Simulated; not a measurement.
All numbers below come from DFT PBE, scalar-relativistic, plane waves, PAW. Settings: cutoff 420 eV, Γ-centred meshes spaced at most about 0.3 Å⁻¹, and about 0.25 Å⁻¹ or finer for metals (2π included), Gaussian smearing. No spin polarisation.

Each guess is relaxed in cell and atoms at zero pressure, on a coarse mesh first where it starts far from rest and then on a converged one. The steps can't lower the symmetry of the start, but it can rise. Energies are static (0 K, no zero-point motion).

Two unrelaxed guesses for In2TeH2:

Guess 1.

Space group P4/mmm (No. 123). a = 3.677 Å, b = 3.677 Å, c = 7.864 Å, α = 90.00°, β = 90.00°, γ = 90.00°
```tsv
atom	site	symmetry	x	y	z
In	2f	mmm.	0.0000	0.5000	0.0000
Te	1d	4/mmm	0.5000	0.5000	0.5000
H	1c	4/mmm	0.5000	0.5000	0.0000
H	1b	4/mmm	0.0000	0.0000	0.5000
```

Guess 2.

Space group P-3m1 (No. 164). a = 4.251 Å, b = 4.251 Å, c = 7.290 Å, α = 90.00°, β = 90.00°, γ = 120.00°
| atom | site | symmetry | x | y | z |
| --- | --- | --- | --- | --- | --- |
| In | 2d | 3m. | 0.3333 | 0.6667 | 0.2688 |
| Te | 1a | -3m. | 0.0000 | 0.0000 | 0.0000 |
| H | 2d | 3m. | 0.3333 | 0.6667 | 0.6311 |

Question: Do they relax into the same structure? If not, which is lower?

Answer: No. Guess 2 ends lower, by 0.33 eV/atom. Guess 1: P4/mmm at 21.3 Å³/atom → P4/mmm at 22.7 Å³/atom; Guess 2: P-3m1 at 22.8 Å³/atom → P-3m1 at 21.6 Å³/atom. The shortest distance is 2.06 Å (Te–H) in the end of guess 1 and 1.90 Å (In–H) in the end of guess 2. End of guess 1. Conventional cell: a = 5.249 Å, c = 4.125 Å. In has 2 H at 2.62 Å, 4 H at 3.34 Å and 4 Te at 3.34 Å; Te has 2 H at 2.06 Å, 8 In at 3.34 Å and 4 H at 3.71 Å; around H on its first site lie 2 Te at 2.06 Å and 4 In at 2.62 Å; 1 more site not described. End of guess 2. Conventional cell: a = 4.535 Å, c = 6.074 Å. In is surrounded by 1 H at 1.90 Å, 3 H at 2.75 Å and 3 Te at 3.10 Å; Te has 6 In at 3.10 Å and 6 H at 3.63 Å; H has 1 In at 1.90 Å, 3 In at 2.75 Å, 3 H at 2.82 Å and 3 Te at 3.63 Å.

Ends held by symmetry can be saddle points. Even the lowest of the cells shown lies +0.18 eV/atom against the elements. No dispersion correction is applied, so the spacing and binding between layers, chains or molecules are poorly described (P-3m1), and this can change margins and order among such cells. Spin–orbit coupling, which can matter for Te, is left out. With hydrogen, zero-point motion can shift such differences by 10 meV/atom or more. Some candidate types were left out of the draw beforehand, so a known form may be missing.
